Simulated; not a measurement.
Theory: DFT PBE, scalar-relativistic, plane waves, PAW. All cells share a 420 eV cutoff and Γ-centred k meshes spaced at most about 0.3 Å⁻¹ (about 0.25 or finer for metals, 2π included). No spin polarisation.

Each guess is relaxed in cell and atoms at zero pressure, on a coarse mesh first where it starts far from rest and then on a converged one. The steps can't lower the symmetry of the start, but it can rise. Energies are static (0 K, no zero-point motion).

Two unrelaxed guesses for ScGa2N3:

A.

```
CELL_PARAMETERS angstrom
4.98051 0.00000 0.00000
-2.49026 4.31325 0.00000
0.00000 0.00000 4.70311
ATOMIC_POSITIONS crystal
Sc 0.00000 0.00000 0.00000
Ga 0.33333 0.66667 0.50000
Ga 0.66667 0.33333 0.50000
N 0.50000 0.00000 0.50000
N 0.00000 0.50000 0.50000
N 0.50000 0.50000 0.50000
```

B.

```
CELL_PARAMETERS angstrom
3.44070 0.00000 0.00000
-1.72035 2.97973 0.00000
0.00000 0.00000 8.42796
ATOMIC_POSITIONS crystal
Sc 0.00000 0.00000 0.50000
Ga 0.66667 0.33333 0.83333
Ga 0.33333 0.66667 0.16667
N 0.33333 0.66667 0.66667
N 0.66667 0.33333 0.33333
N 0.00000 0.00000 0.00000
```

Question: Which guess leads to the lower structure, and by how much?

Answer: B ends lower, by 1.44 eV/atom. A: P6/mmm at 16.8 Å³/atom → P6/mmm at 17.2 Å³/atom; B: P-3m1 at 14.4 Å³/atom → P-3m1 at 10.3 Å³/atom. Counting N atoms around Ga and Sc (those within 1.25 times the shortest such distance or 1.15 times the sum of covalent radii, 1.27 where that leaves under three; the shortest distance is added where it exceeds 1.18 times the sum of covalent radii), the end of A has Sc 12 from 3.5 Å, Ga 3 and the end of B has Sc 6, Ga 6. End of A. Conventional cell: a = 6.168 Å, c = 3.131 Å. Sc is surrounded by 2 Sc at 3.13 Å and 12 N at 3.46 Å; Ga has 3 N at 1.78 Å; N is surrounded by 2 Ga at 1.78 Å, 6 N at 3.08–3.13 Å and 4 Sc at 3.46 Å. End of B. Conventional cell: a = 3.098 Å, c = 7.453 Å. Sc has 6 N at 2.21 Å, 6 Ga at 3.07 Å and 6 Sc at 3.10 Å; around Ga lie 6 N at 2.15–2.17 Å, 9 Ga at 3.04–3.10 Å and 3 Sc at 3.07 Å; N on a site of symmetry 3m is surrounded by 3 Ga at 2.15 Å and 3 Sc at 2.21 Å; 1 more site not described.

Cells without such a test can be saddle points. Shaken at random and relaxed again, the end of B came back. Neither end is the lowest form computed: that has Sc and Ga ordered on zinc blende sites, space group I-4m2 (No. 119) and lies 178 meV/atom below the better end. Some structure types and database cells were kept out of the candidates from the start, so a known form may be missing.
